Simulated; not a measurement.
SrCu4As2, relaxation

input.yaml:

```yaml
crystal:
  lattice:
    - [4.143815, 0.0, 0.0]
    - [0.069712, -8.101972, 0.0]
    - [0.0, 0.0, 12.325229]
  atoms:
    - { symbol: Sr, position: [0.038774, 0.992921, 0.019058] }
    - { symbol: As, position: [0.508939, 0.191603, 0.164977] }
    - { symbol: As, position: [0.026268, 0.673682, 0.155304] }
    - { symbol: Cu, position: [0.520169, 0.474068, 0.219661], spin: 1.0 }
    - { symbol: Cu, position: [0.02458, 0.384556, 0.102356], spin: 1.0 }
    - { symbol: Cu, position: [0.52661, 0.655343, 0.057241], spin: 1.0 }
    - { symbol: Cu, position: [0.01785, 0.194578, 0.266988], spin: 1.0 }
kpoints:
  mp_grid: { grid: [4, 3, 1], shift: [0.5, 0.0, 0.0] }
magnetization:
  spin_polarized: true
scf:
  occupations: { method: fermi_dirac }
  lower_state_search: "off"
hamiltonian:
  pseudopotentials: { kind: paw }
  xc: r2scan
  hubbard:
    projectors: all-electron-ortho-atomic
    sites: [{ species: Cu, l: d, u: 4.6, j: 0.41 }]
basis:
  ecutwfc: 500
  fft_grid_basis: typed
relax:
  max_steps: 80
output:
  forces: true
  stress: true
  eigenvalues: true
  populations: true
  elf: true
  write_potential: true
  volumetric_format: npy
  dos:
    e_range: [-12, 8]
    de: 0.05
    projected: { site_lists: { As: [As], Cu: [Cu], Sr: [Sr] } }
    method: { smearing: { sigma: 0.1, scheme: gaussian } }
  bader: false
checkpoint:
  read: saved_state
```

Run with:

```bash
dft run input.yaml --threads 2 --pin off --max-ram 4096MiB --backend cpu --events-out ev --progress --plain --runs-dir out
```

Origin of the cell: a slab in vacuum, so it need not be a known compound.

The smearing width isn't typed, so it takes its default of 0.1 eV.

The saved state is a converged single point of the same cell.

Steps:

```json
{"step": "1", "ΔF (meV/atom)": "0.0", "max force component (eV/Å)": "1.180", "SCF iterations": "19", "step was": "accepted"}
{"step": "2", "ΔF (meV/atom)": "-49.7", "max force component (eV/Å)": "0.660", "SCF iterations": "10", "step was": "accepted"}
{"step": "3", "ΔF (meV/atom)": "-69.6", "max force component (eV/Å)": "0.210", "SCF iterations": "10", "step was": "accepted"}
{"step": "4", "ΔF (meV/atom)": "-78.5", "max force component (eV/Å)": "0.143", "SCF iterations": "14", "step was": "accepted"}
{"step": "5", "ΔF (meV/atom)": "-91.9", "max force component (eV/Å)": "0.192", "SCF iterations": "14", "step was": "accepted"}
{"step": "6", "ΔF (meV/atom)": "-106.7", "max force component (eV/Å)": "0.234", "SCF iterations": "11", "step was": "accepted"}
{"step": "7", "ΔF (meV/atom)": "-124.0", "max force component (eV/Å)": "0.212", "SCF iterations": "11", "step was": "accepted"}
{"step": "8", "ΔF (meV/atom)": "-130.1", "max force component (eV/Å)": "0.308", "SCF iterations": "11", "step was": "accepted"}
{"step": "9", "ΔF (meV/atom)": "-135.0", "max force component (eV/Å)": "0.063", "SCF iterations": "10", "step was": "accepted"}
{"step": "10", "ΔF (meV/atom)": "-137.5", "max force component (eV/Å)": "0.079", "SCF iterations": "14", "step was": "accepted"}
{"step": "11", "ΔF (meV/atom)": "-140.8", "max force component (eV/Å)": "0.093", "SCF iterations": "14", "step was": "accepted"}
{"step": "12", "ΔF (meV/atom)": "-144.9", "max force component (eV/Å)": "0.107", "SCF iterations": "12", "step was": "accepted"}
{"step": "13", "ΔF (meV/atom)": "-148.6", "max force component (eV/Å)": "0.113", "SCF iterations": "12", "step was": "accepted"}
{"step": "14", "ΔF (meV/atom)": "-151.5", "max force component (eV/Å)": "0.082", "SCF iterations": "11", "step was": "accepted"}
{"step": "15", "ΔF (meV/atom)": "-150.4", "max force component (eV/Å)": "0.289", "SCF iterations": "11", "step was": "rejected"}
{"step": "16", "ΔF (meV/atom)": "-152.3", "max force component (eV/Å)": "0.044", "SCF iterations": "13", "step was": "accepted"}
{"step": "17", "ΔF (meV/atom)": "-152.6", "max force component (eV/Å)": "0.044", "SCF iterations": "11", "step was": "accepted"}
{"step": "18", "ΔF (meV/atom)": "-152.7", "max force component (eV/Å)": "0.014", "SCF iterations": "11", "step was": "accepted"}
{"step": "19", "ΔF (meV/atom)": "-152.7", "max force component (eV/Å)": "0.009", "SCF iterations": "10", "step was": "accepted"}
```

Before:

Space group P1 (No. 1); the run's cell has a = 4.144 Å, b = 8.102 Å, c = 12.325 Å, α = 90.00°, β = 90.00°, γ = 89.51°. Shortest distances: As–Cu 2.39 Å, Cu–Cu 2.48 Å, As–Sr 3.08 Å, Cu–Sr 3.34 Å.

After:

Space group P1 (No. 1); the run's cell has a = 4.144 Å, b = 8.102 Å, c = 12.325 Å, α = 90.00°, β = 90.00°, γ = 89.51°. Shortest distances: As–Cu 2.23 Å, Cu–Cu 2.33 Å, As–Sr 2.97 Å, Cu–Sr 3.14 Å.

```
CELL_PARAMETERS angstrom
4.14382 0.00000 0.00000
0.06971 -8.10197 0.00000
0.00000 0.00000 12.32523
ATOMIC_POSITIONS crystal
Sr 0.95829 0.98487 0.13438
As 0.45467 0.20613 0.23809
As 0.96851 0.64166 0.04884
Cu 0.67416 0.47772 0.17211
Cu 0.18173 0.38144 0.10851
Cu 0.46981 0.58735 0.99070
Cu 0.95602 0.28759 0.29296
```

```yaml
Free_energy_lowered_by: 152.7 meV/atom
Final_pressure: 1.18 GPa
Relaxation_steps_listed: 19
```

Caveats: a starting moment was lost; no dipole correction across the slab; stress and pressure are means over slab and vacuum; the SCF threshold is looser than advised for a stress; the exchange-correlation potential is rough where the density is thin.

Time: 41 min on 2 threads of AMD EPYC 7R43 64-Core Processor (Zen 3) (shared host), peak memory 1.8 GiB, from a saved density.
